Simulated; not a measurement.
All numbers below come from DFT PBE, scalar-relativistic, plane waves, PAW. Settings: cutoff 420 eV, Γ-centred meshes spaced at most about 0.3 Å⁻¹, and about 0.25 Å⁻¹ or finer for metals (2π included), Gaussian smearing. No spin polarisation.

Temperature and zero-point effects are left out.

Problem. Which of these relaxed structures of CaTl₂Ge₂ is the lowest in energy?
A. Space group P6_3/mmc (No. 194), hexagonal, a = 4.668 Å, c = 15.804 Å. Ca has 6 Ge at 3.05 Å and 6 Tl at 3.61 Å; around Tl lie 3 Ge at 2.87 Å, 1 Tl at 3.09 Å and 3 Ca at 3.61 Å; Ge has 3 Tl at 2.87 Å and 3 Ca at 3.05 Å.
B. Space group P6_3mc (No. 186), hexagonal, a = 5.094 Å, c = 12.364 Å. Ca is surrounded by 5 Ge at 3.03–3.31 Å, 3 Tl at 3.41 Å and 3 Tl at 3.70 Å; Tl on its first site has 1 Ge at 2.92 Å, 3 Ge at 3.27 Å, 3 Ca at 3.41 Å, 3 Tl at 3.67 Å and 1 Tl at 3.98 Å; around Tl on its second site lie 6 Ge at 3.03–3.04 Å, 3 Tl at 3.67 Å, 3 Ca at 3.70 Å and 1 Tl at 3.98 Å; Ge on its first site has 4 Tl at 2.92–3.03 Å, 3 Ge at 3.30 Å and 3 Ca at 3.31 Å; 1 more site not described.

Solution. A. The other, B, lies 17 meV/atom higher. Counting Ge atoms around Ca and Tl (those within 1.25 times the shortest such distance or 1.15 times the sum of covalent radii; a plus sign parts nearer from farther groups; a slash parts the counts of unlike sites): A has Ca 6, Tl 3; B has Ca 5, Tl 1+3/6. Both come from invented guesses. The lowest form computed isn't among them: it has space group I4/mmm (No. 139), 28.0 Å³/atom and lies 64 meV/atom below the best shown.

The k mesh leaves some 4 meV/atom of noise in the energy of each metallic cell. Spin–orbit coupling, which can matter for Tl, is left out. Cells relaxed within their symmetry can be saddle points. Some types were kept out of the candidates beforehand, so the set may lack a known form.
